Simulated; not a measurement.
# (001) slab of rocksalt LiBr, 24.4 Å thick as cut, bare faces

Method: DFT, PBEsol, PAW, plane waves.

Command:

```sh
dft run in.yaml --threads 8 --pin off --max-ram 118750MiB --runs-dir r --events-out ev --progress --plain --backend cuda --devices 0, --max-vram 170GiB
```

The input less its lattice and atoms:

```yaml
kpoints:
  mp_grid: { grid: [6, 6, 1] }
hamiltonian:
  xc: pbesol
scf:
  occupations: { method: fermi_dirac, width: 0.01 }
relax:
  f_tol: 0.03
  max_steps: 80
  escape_saddle: false
  adjacent_minimum: "off"
output:
  forces: true
  eigenvalues: true
  populations: true
```

Start:

```
Br Li
1.0
     2.70566    2.70566    0.00000
    -2.70566    2.70566    0.00000
     0.00000    0.00000   37.35091
Br Li
10 10
Direct
  0.50107 0.49799 0.17477
  0.49096 0.49404 0.31876
  0.50314 0.50033 0.46368
  0.49911 0.50560 0.60855
  0.50492 0.50644 0.75343
  0.99225 0.99639 0.24588
  0.99716 0.00181 0.39080
  0.99861 0.99477 0.53565
  0.01123 0.99434 0.68130
  0.99839 0.00322 0.82866
  0.00228 0.00426 0.17453
  0.00390 0.99834 0.31885
  0.00266 0.99647 0.46388
  0.99774 0.99759 0.60863
  0.99621 0.00399 0.75394
  0.50143 0.49375 0.24656
  0.49197 0.50823 0.39137
  0.50129 0.49629 0.53580
  0.49748 0.49995 0.68195
  0.50403 0.50913 0.82619
```

Steps:

```csv
step,energy less the first (eV),largest force component (eV/Å)
start,0.000,0.283
1,-0.030,0.262
2,-0.035,0.121
3,-0.061,0.021
4,-0.061,0.022
5,-0.062,0.008
```

A structure on the way, about -0.03 eV from the start:

```
Br Li
1.0
     2.70566    2.70566    0.00000
    -2.70566    2.70566    0.00000
     0.00000    0.00000   37.35091
Br Li
10 10
Direct
  0.49677 0.49773 0.16958
  0.49731 0.49916 0.31790
  0.49822 0.49840 0.46335
  0.50346 0.49648 0.60865
  0.50319 0.50030 0.75365
  0.99726 0.99674 0.24871
  0.99680 0.99804 0.39181
  0.00111 0.00140 0.53642
  0.00081 0.00423 0.68189
  0.00199 0.00449 0.82941
  0.99891 0.00213 0.17930
  0.00438 0.00074 0.31954
  0.99898 0.99660 0.46397
  0.00138 0.99395 0.60885
  0.99785 0.00039 0.75520
  0.50202 0.49541 0.24428
  0.49384 0.50285 0.39075
  0.50219 0.50056 0.53583
  0.49430 0.50516 0.68137
  0.50513 0.50816 0.82276
```

End:

```
Br Li
1.0
     2.70566    2.70566    0.00000
    -2.70566    2.70566    0.00000
     0.00000    0.00000   37.35091
Br Li
10 10
Direct
  0.49924 0.49926 0.17187
  0.49939 0.49944 0.31844
  0.49965 0.49982 0.46383
  0.50009 0.50038 0.60902
  0.50037 0.50095 0.75370
  0.99926 0.99920 0.24669
  0.99949 0.99957 0.39130
  0.99988 0.00021 0.53648
  0.00016 0.00086 0.68185
  0.00040 0.00121 0.82842
  0.99964 0.99970 0.17788
  0.99975 0.99956 0.31933
  0.99974 0.99973 0.46399
  0.99967 0.00024 0.60934
  0.00024 0.00102 0.75637
  0.49944 0.49928 0.24395
  0.49968 0.49985 0.39098
  0.49970 0.50018 0.53631
  0.49981 0.50088 0.68098
  0.50024 0.50158 0.82248
```

The calculation finished and met its thresholds.

Time: 5.1 s of wall time on one NVIDIA GB200 with 8 processor threads, on a host shared with other runs; peak host memory 1.7 GiB.

Problem. How much energy did the relaxation gain, and which atom moved most?

Solution. 0.06 eV in 5 steps, from a start with small random displacements; atom 20 (Li) moved 0.14 Å, the median atom 0.04 Å (drift of the whole cell removed).
